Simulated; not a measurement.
# Two states of Na$_{2}$Ti$_{2}$Sb$_{2}$O

```
CELL_PARAMETERS angstrom
4.27716 0.00000 0.00000
-0.17531 4.24838 0.00000
0.00000 0.00000 22.87380
ATOMIC_POSITIONS crystal
Sb 0.22766 0.25101 0.41529
Sb 0.19392 0.27384 0.58767
Na 0.67410 0.79650 0.62840
Na 0.71320 0.75259 0.37160
Ti 0.68652 0.29516 0.50738
Ti 0.22733 0.80898 0.49920
O 0.68419 0.77050 0.50711
```

Level: PBE, with U = 3.51 eV and J = 0.95 eV on Ti d (all-electron-ortho-atomic projectors), dipole correction along c with an applied field of -0.219 V/Å; 420 eV; 4×4×1 (shifted by 0.5, 0.5, 0 steps) mesh; fermi-dirac occupations (width 0.0138 eV); the program, fixed geometry.

State A: Ti5 up, Ti6 down (collinear spin). State B: Ti5 up, Ti6 up (collinear spin).

Which state is lower, and how do they differ?

State B is lower by 6.5 meV an atom at zero smearing.

| state | free energy (meV/atom) | largest moment in a small sphere (μB) | net moment (μB/cell) | gap on mesh (eV) | pressure (GPa) | largest force (eV/Å) |
| --- | --- | --- | --- | --- | --- | --- |
| A | 6.5 | 0.50 | 0.00 | 0.72 | 0.8 | 1.53 |
| B | 0.0 | 0.72 | 2.00 | 0.50 | 0.8 | 1.47 |

Origin: a slab in vacuum, so it need not be a known compound. Caveats: the exchange-correlation potential is rough where the density is thin; an odd or shifted mesh can miss the band edges, so this level's true gap may be smaller; no spin-orbit coupling, which can shift this gap by tenths of an eV; stress is the mean over slab and vacuum; atoms or cell far from equilibrium.

Cost: of two timed runs behind this (inputs of 7 atoms), the shorter took 85 s of wall time and the longer 2.8 min, on one thread (processor not recorded). The program was a development build.
